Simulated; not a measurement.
Computed with DFT PBE, scalar-relativistic, plane waves, PAW. All cells share a 420 eV cutoff and Γ-centred k meshes spaced at most about 0.3 Å⁻¹ (about 0.25 or finer for metals, 2π included). No spin polarisation in the final relaxations.

All energies are static (0 K, no zero-point motion). All come from trial cells, and lower structures may exist.

Question: These unrelaxed guesses for S are each relaxed within their symmetry. Order them by the energy at which they end, lowest first.
A.

```
CELL_PARAMETERS angstrom
0.00000 4.35008 4.35008
4.35008 0.00000 4.35008
4.35008 4.35008 0.00000
ATOMIC_POSITIONS crystal
S 0.73239 0.26761 0.26761
S 0.26761 0.73239 0.73239
S 0.26761 0.73239 0.26761
S 0.73239 0.26761 0.73239
S 0.26761 0.26761 0.73239
S 0.73239 0.73239 0.26761
```

B.

```
CELL_PARAMETERS angstrom
2.28579 0.00000 0.00000
0.00000 2.41575 0.00000
0.00000 0.00000 4.85881
ATOMIC_POSITIONS crystal
S 0.00000 0.00000 0.00000
```

C.

```
CELL_PARAMETERS angstrom
6.82609 0.00000 0.00000
0.00000 6.82609 0.00000
0.00000 0.00000 4.46532
ATOMIC_POSITIONS crystal
S 0.00000 0.50000 0.20299
S 0.50000 0.00000 0.79701
S 0.00000 0.00000 0.00000
S 0.50000 0.50000 0.00000
S 0.29837 0.20163 0.28307
S 0.20163 0.70163 0.71693
S 0.70163 0.79837 0.28307
S 0.79837 0.29837 0.71693
```

Answer: C (ends in P-42_1m, 0 meV/atom), B (ends in P4/mmm, 140 meV/atom), A (ends in Pm-3m, 0.62 eV/atom).

No dispersion correction is applied, so the spacing and binding between layers, chains or molecules are poorly described (P-42_1m, P4/mmm), and this can change margins and order among such cells. A magnetic state wasn't ruled out in cells without spin, among them Pm-3m. Cells relaxed within their symmetry can be saddle points. The part of the Crystallography Open Database at hand lists S in space groups No. 13, 14, 15, 19, 58 and others; no cell shown has one of them. Some structure types and database cells were kept out of the candidates from the start, so a known form may be missing.

Timing: 3 of the runs behind this (PBE cell relaxation) took 34 s to 5.4 min of wall time each, on one thread of Intel Xeon at 2.5 GHz (Skylake/Cascade Lake). Launch command: `dft run input.yaml --threads 1 --pin off --max-ram 2560MiB --backend cpu --events-out ev --progress --plain --runs-dir out`. The hosts were shared with other jobs. The program was a development build.
